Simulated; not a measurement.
CaSi: settings compared

Run with:

```bash
dft run input.yaml --threads 1 --pin off --max-ram 2560MiB --backend cpu --events-out ev --progress --plain --runs-dir out
```

input.yaml:

```yaml
crystal:
  lattice:
    - [4.667093, 0.0, 0.0]
    - [2.333547, -5.486691, 0.0]
    - [0.0, 0.0, -4.087003]
  atoms:
    - { symbol: Si, position: [0.425, 0.15, 0.75] }
    - { symbol: Si, position: [0.575, 0.85, 0.25] }
    - { symbol: Ca, position: [0.132, 0.736, 0.75] }
    - { symbol: Ca, position: [0.868, 0.264, 0.25] }
  symmetry: { tolerance: 0.0003 }
kpoints:
  mp_grid: { grid: [4, 4, 5], shift: [0, 0, 0] }
magnetization:
  spin_polarized: false
scf:
  occupations: { method: fermi_dirac, width: 0.1073 }
hamiltonian:
  pseudopotentials: { kind: paw }
  xc: pbe
basis:
  ecutwfc: 420
output:
  forces: true
  stress: true
  eigenvalues: true
```

Origin of the cell: a known structure type with other elements, at an estimated volume, so it need not be a known compound.

Output of this run (shortened):

```
Pseudopotentials: kind: paw
Pseudopotential: Si, paw, valence charge 4, recommended cutoff 420 eV (normal), Si.paw
Pseudopotential: Ca, paw, valence charge 10, recommended cutoff 420 eV (normal), Ca.paw
Functional definition: PBE
  exchange = pbe_x(kappa = kappa, mu = beta*pi^2/3)
  correlation = pbe_c(beta = beta)
Crystal: 4 atoms, lattice volume = 104.655 Å³
Basis set: ecut = 420 eV, 2041 PW (Γ), exchange–correlation on 64×80×60 points (8 copies of the dense FFT grid, shifted against one another)
Bands: 18, of which v1, the nominal top of the filled ones, is band 14 counted from 1 (13 counted from 0)
Symmetry: 8 space group operations
Space group: Cmcm (ITA 63), of the structure as read, at distance tolerance 1.4e-3 Å
k-points: 21 of 80
[… 4 lines left out …]
Initial density: superposition of atomic densities (neutral atoms: chi_scale 0, normalization atom), corrected by the library's trained network
Functional: x = pbe(κ = 0.804, μ = 0.219515), c = pbe(β = 0.066725)
SCF iter   1: F=—  HF=-4907.333889 eV  Δρ=1.72e-3  dr2=8.94e-3
SCF iter   2: F=—  HF=-4907.333333 eV  Δρ=1.04e-3  dr2=3.07e-3
SCF iter   3: F=—  HF=-4907.332769 eV  Δρ=2.02e-4  dr2=6.19e-5
SCF iter   4: F=—  HF=-4907.332757 eV  Δρ=6.50e-5  dr2=8.51e-6
SCF iter   5: F=—  HF=-4907.332757 eV  Δρ=2.16e-5  dr2=8.39e-7
SCF iter   6: F=-4907.332757 eV  HF=-4907.332757 eV  Δρ=5.06e-6  dr2=3.07e-8
SCF 1 converged in 6 iterations: F = -4907.332757 eV  dr2 = 3.07e-8
SCF converged after 6 iterations
Free energy (F): -4907.332757 eV
Harris-Foulkes:  -4907.332757 eV  (|F-HF|=1.32e-8)
Internal energy: -4907.275664 eV  (E = F + TS)
E sigma→0 (E₀):  -4907.304210 eV
Entropy (-TS):   -0.057093 eV (-14.273 meV/atom)
Fermi energy:    6.689800 eV
--- Per-component energies (eV) ---
  E_band       = -290.080921
  E_kinetic    = 631.526976
  E_local      = -1642.468095  (includes V_loc(G=0)·N_el)
  E_nonlocal   = 177.713593
  E_hartree    = 555.008997
  E_xc         = -383.155681
  E_vxc        = -433.621132  (∫ρ·V_xc dr)
  E_paw        = -2741.434550  (= ΣΔE_a)
  E_vpaw       = -133.249214  (= ΣTr[D̂ρ^β])
  E_aug_tail   = -0.000000  (compensation charges beyond the density's cutoff)
  E_ewald      = -1504.466905
  E_smearing   = -0.057093  (= −TS)
  Σ components = -4907.332757   (vs F -4907.332757, Δ=0.00e0)
--- Forces (eV/Å), atoms counted from 1 ---
  atom   1  Si    -0.000000     0.743797     0.000000
  atom   2  Si     0.000000    -0.743797     0.000000
  atom   3  Ca    -0.000000     0.166624     0.000000
  atom   4  Ca     0.000000    -0.166624    -0.000000
  max |Σ_I F_I| component: 0.00e0 eV/Å
--- Stress (GPa, compression-positive) ---
       -3.852970       0.000000       0.000000
        0.000000      -4.039821      -0.000000
        0.000000      -0.000000      -5.114570
  P = ⅓ Tr σ = -4.3358 GPa (-43.358 kbar)
```

The same input was run again with these changes:

1. `hamiltonian.dispersion` default → d3bjatm
2. `scf.algorithm` default → direct_min; `scf.lower_state_search` default → standard
3. `scf.occupations.width` 0.1073 → default; `scf.occupations.method` fermi_dirac → tetrahedron_uncorrected; `scf.n_extra_bands` default → 4
4. `crystal.atoms[0].symbol` Si → Xx; `scf.max_iter` default → 60

```csv
run,end,SCF iterations,P (GPa),max force component (eV/Å),moment (μB),ΔE(σ→0) (meV/atom)
base,converged,6,-4.34,0.744,–,0
1,converged,6,-6.00,0.737,–,–
2,converged,7,-4.34,0.744,–,0.00
3,converged,7,-4.34,0.781,–,11.07
4,input refused,0,–,–,–,–
```

Energies are compared only where functional, datasets, charge and starting cell are the same.

Caveats of the base run: the k mesh is coarse if the cell is a metal.

The base run took 2.7 s on 1 thread of Intel(R) Xeon(R) Platinum 8175M CPU @ 2.50GHz (Skylake/Cascade Lake) (shared host), peak memory 0.45 GiB, from the program's own first density.
